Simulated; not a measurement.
# PaI3 (BiF3 type): equation of state

One table from this session's results is given with a row withheld; the runs are named, their logs left out.

Method: DFT PBE+U (U_eff = 3 eV on Pa 5f), scalar-relativistic, plane waves, PAW.

5 further runs of the same task are left out: 5 that didn't finish.

**The structure to begin with**

Symmetry: Fm-3m, No. 225, cubic system. The conventional cell has a = 8.213 Å, b = 8.213 Å, c = 8.213 Å, α = 90.00°, β = 90.00°, γ = 90.00°. Pa (site symmetry m-3m) has 8 I at 3.56 Å as nearest neighbours. I (site symmetry m-3m) has 8 I at 3.56 Å as nearest neighbours. I (site symmetry -43m) has 4 Pa at 3.56 Å and 4 I at 3.56 Å as nearest neighbours.

As a file:

```cif
data_structure
_symmetry_space_group_name_H-M 'Fm-3m'
_symmetry_Int_Tables_number 225
_cell_length_a 8.2134
_cell_length_b 8.2134
_cell_length_c 8.2134
_cell_angle_alpha 90.000
_cell_angle_beta 90.000
_cell_angle_gamma 90.000
_cell_volume 554.07
loop_
_atom_site_label
_atom_site_type_symbol
_atom_site_symmetry_multiplicity
_atom_site_Wyckoff_symbol
_atom_site_fract_x
_atom_site_fract_y
_atom_site_fract_z
_atom_site_occupancy
Pa1 Pa 4 a 0.00000 0.00000 0.00000 1
I1 I 4 b 0.50000 0.00000 0.00000 1
I2 I 8 c 0.25000 0.75000 0.75000 1
```

An earlier run at PBE+U (U_eff = 3 eV on Pa 5f) left this cell at 34.629 Å³/atom and -0.01 GPa (6×6×6 mesh).

Volume factors to run: 0.980, 1.020, 0.960, 1.040, 1.070, 1.100, 0.945.

Set-up of the first run:

input.yaml reads:

```yaml
crystal:
  lattice:
    - [0.0, 4.0791127381, 4.0791127381]
    - [4.0791127381, 0.0, 4.0791127381]
    - [4.0791127381, 4.0791127381, 0.0]
  atoms:
    - { symbol: Pa, position: [0.0, 0.0, 0.0], spin: 2.13 }
    - { symbol: I, position: [0.5, 0.5, 0.5] }
    - { symbol: I, position: [0.25, 0.25, 0.25] }
    - { symbol: I, position: [0.75, 0.75, 0.75] }
basis:
  ecutwfc: 420
  ecutrho_ratio: 4
kpoints:
  mp_grid: { grid: [6, 6, 6] }
hamiltonian:
  xc: pbe
  hubbard:
    sites:
      - { species: Pa, l: f, u_eff: 3.0, starting_ns: start.occupation_matrices }
    ns_hold: { iters: 6 }
scf:
  occupations: { method: gaussian, width: 0.05 }
  lower_state_search: "off"
output:
  forces: true
  stress: true
  eigenvalues: true
  populations: true
  hubbard: { sites: [{ species: Pa, l: f }] }
magnetization:
  spin_polarized: true
```

The open shells start from the occupation matrices of the run at the neighbouring geometry (file start.occupation_matrices).

Run with:

```bash
dft run input.yaml --threads 2 --pin off --max-ram 3072MiB --backend cpu --events-out ev --progress --plain --runs-dir out
```

Among the steps run: Volume × 0.980; Volume × 1.020; Volume × 0.960; At 1.040 of the relaxed volume; Scaling the volume by 1.070; Volume × 1.100; Scaling the volume by 0.945.

One of the session's tables, all rows but one given; the rest of the session is left out.

| volume (Å³/atom) | energy (meV/atom) | pressure (GPa) | gap (eV) | moment of atom 1 (μB) |
| --- | --- | --- | --- | --- |
| 32.724 | 13.52 | 2.41 | 0.78 | 1.92 |
| 33.244 | 6.90 | 1.67 | 0.85 | 1.93 |
| 33.937 | 1.64 | 0.78 | 0.93 | 1.93 |
| 34.629 | 0.00 | -0.01 | 1.00 | 1.94 |
| 35.322 | ? | ? | ? | ? |
| 36.014 | 6.19 | -1.37 | 1.10 | 1.95 |
| 37.053 | 17.82 | -2.20 | 1.16 | 1.96 |
| 38.092 | 34.43 | -2.90 | 1.20 | 1.97 |

Estimate the missing values for volume (Å³/atom) = 35.322.

Worked estimate for «energy (meV/atom)». A straight line through the neighbours (34.629, 0.00) and (36.014, 6.19) gives 0.00 + (6.19 − 0.00) × (35.322 − 34.629) / (36.014 − 34.629) = 3.10; a parabola fitted to 4 rows on both sides gives 1.70.

The run gave: energy (meV/atom): 1.64; pressure (GPa): -0.73; gap (eV): 1.06; moment of atom 1 (μB): 1.95. In «energy (meV/atom)» the line misses by +1.46 and the parabola by +0.06.

volume (Å³/atom), energy (meV/atom) and a bar:
```
    32.72       13.5 ############
    33.24        6.9 ######
    33.94        1.6 #
    34.63        0.0 
    35.32        1.6 #
    36.01        6.2 #####
    37.05       17.8 ################
    38.09       34.4 ##############################
```

Limits of these values: Spin–orbit coupling is left out, though the cell holds Pa; in elements this heavy it can shift levels and gaps by tenths of an eV. Warnings in the runs' records: stability check not made, symmetry narrowed by occupation matrices.

Run times: 8 of the runs behind this (inputs of 4 atoms) took 21 to 52 s of wall time each (median 24 s), on 2 threads of Arm Neoverse V2. The hosts were shared, so the times are rough. The program was a development build.
